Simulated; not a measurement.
## Polymorphs of TbHgB₄

Level of theory: DFT PBE, scalar-relativistic, plane waves, PAW, and for the lanthanide a 4f-in-core norm-conserving potential. All cells share a 690 eV cutoff and Γ-centred k meshes spaced at most about 0.3 Å⁻¹ (about 0.25 or finer for metals, 2π included). No spin polarisation.

The zero of energy is the elements' standard structures at the same level; no fitted shifts are applied. The references include crystalline Hg.

These are static total energies at zero pressure. Larger cells and other orderings weren't all tried, so the list isn't exhaustive. These runs have no spin–orbit coupling, which can matter for Hg.

Invented guesses were relaxed alike, and ends that match in structure were merged. ΔE counts from the first row. Coordination counts B atoms around Hg and Tb (those within 1.25 times the shortest such distance or 1.15 times the sum of covalent radii; a plus sign parts nearer from farther groups; the shortest distance is added where it is long for a bond).

```tsv
#	reached from	type and space group	atoms	Å³/atom	coordination	ΔE (meV/atom)	gap on mesh (eV)
1	HfNbB4 type (Immm)	Immm (No. 71)	6	12.0	Tb 12, Hg 4+8 from 2.6 Å	0	0.00
2	a relaxed cell, shaken at random and relaxed again	P2/m (No. 10)	6	11.8	Tb 12, Hg 6+6	58	0.00
3	HfZrB4 type (Pmmm)	Pmmm (No. 47)	6	11.8	Tb 12, Hg 12 from 2.7 Å	72	0.00
4	random cell	Immm (No. 71)	6	12.7	Tb 12, Hg 4	102	0.00
```

The lowest: Space group Immm (No. 71), orthorhombic, a = 3.218 Å, b = 5.309 Å, c = 8.418 Å. Around Tb lie 12 B at 2.71–2.81 Å and 4 Hg at 3.10 Å; around B lie 2 B at 1.78 Å, 1 B at 1.94 Å, 1 Hg at 2.59 Å, 3 Tb at 2.71–2.81 Å and 2 Hg at 2.93 Å; Hg has 4 B at 2.59 Å, 8 B at 2.93 Å and 4 Tb at 3.10 Å. Its energy over the elements is 0.00 eV/atom. The formation energy is too near zero to say whether this cell lies below the elements. An observed structure of this formula, if there is one, may be missing.

```xyz
6
Lattice="-1.6088 2.6544 4.2090 1.6088 -2.6544 4.2090 1.6088 2.6544 -4.2090" Properties=species:S:1:pos:R:3 pbc="T T T"
Tb    0.0000    0.0000    4.2090
B     1.6088   -0.9692    2.2485
B     1.6088    0.9692    2.2485
B     0.0000    3.6236    1.9605
B     0.0000    1.6853    1.9605
Hg    0.0000    0.0000    0.0000
```

The second: Space group P2/m (No. 10), monoclinic, a = 4.060 Å, b = 3.258 Å, c = 5.403 Å, β = 98.4°. Tb is surrounded by 12 B at 2.60–2.85 Å and 4 Hg at 3.15 Å; around B on its first site lie 3 B at 1.82–1.87 Å, 1 Hg at 2.44 Å and 4 Tb at 2.72–2.80 Å; B on its second site has 1 B at 1.76 Å, 2 B at 1.87 Å, 2 Hg at 2.57 Å, 1 Tb at 2.60 Å and 1 Tb at 2.85 Å; Hg has 6 B at 2.44–2.57 Å, 6 B at 2.91–2.96 Å and 4 Tb at 3.15 Å. Counting B atoms around Hg and Tb, the first has Tb 12, Hg 4+8 from 2.6 Å and the second has Tb 12, Hg 6+6. The first and the second both hold B–B nets. Cells relaxed within their symmetry can be saddle points. Some types were kept out of the candidates beforehand, so the set may lack a known form.

The lanthanide is trivalent by construction, without f bands, f moments or other valences. The reference runs of the other elements, and any phases without the lanthanide, used 420 eV, which shifts energies against them by under 10 meV/atom. The lanthanide's reference is the lowest of its hcp, dhcp and fcc cells.
